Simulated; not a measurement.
**CeO2: what a change of hamiltonian.pseudopotentials, basis.xc_grid, basis.ecutwfc does**

All numbers are calculated (PBE+U (Ce 4 eV), no spin polarisation, no spin-orbit coupling; PAW set soft_2, 420 eV, k-mesh 8×8×8), not measured. These are the settings of the reference run.

Cell:

```
CELL_PARAMETERS angstrom
0.00000 2.73500 2.73500
2.73500 0.00000 2.73500
2.73500 2.73500 0.00000
ATOMIC_POSITIONS crystal
Ce 0.00000 0.00000 0.00000
O 0.25000 0.25000 0.25000
O 0.75000 0.75000 0.75000
```

The reference run of this cell is solved again as a single point with these keys changed:

| key | reference run | changed run |
| --- | --- | --- |
| hamiltonian.pseudopotentials | not typed | {kind: paw, source: dft} |
| basis.xc_grid | not typed | 3 |
| basis.ecutwfc | 420 | not typed |

Problem. How far do the results move?

Solution. 

```
            quantity  reference run  changed run
      pressure (GPa)            0.0          0.1
largest force (eV/Å)           0.00         0.00
gap on the mesh (eV)           2.18         2.15
```

The Hamiltonian isn't the same, so energies aren't compared. It took 14 iterations.

Caveats: a single point, atoms not relaxed again; semilocal functionals make gaps too small and can close them.

Run times: of two timed runs behind this (inputs of 3 atoms), the shorter took 2.3 s of wall time and the longer 3.9 s, on 8 threads of Arm Neoverse V1. For example: PBE+U cell relaxation, 3.9 s. Launch command: `dft run input.yaml --threads 8 --pin off --max-ram 14336MiB --backend cpu --events-out ev --progress --plain --runs-dir out`. The hosts were shared with other jobs. The program was a development build.
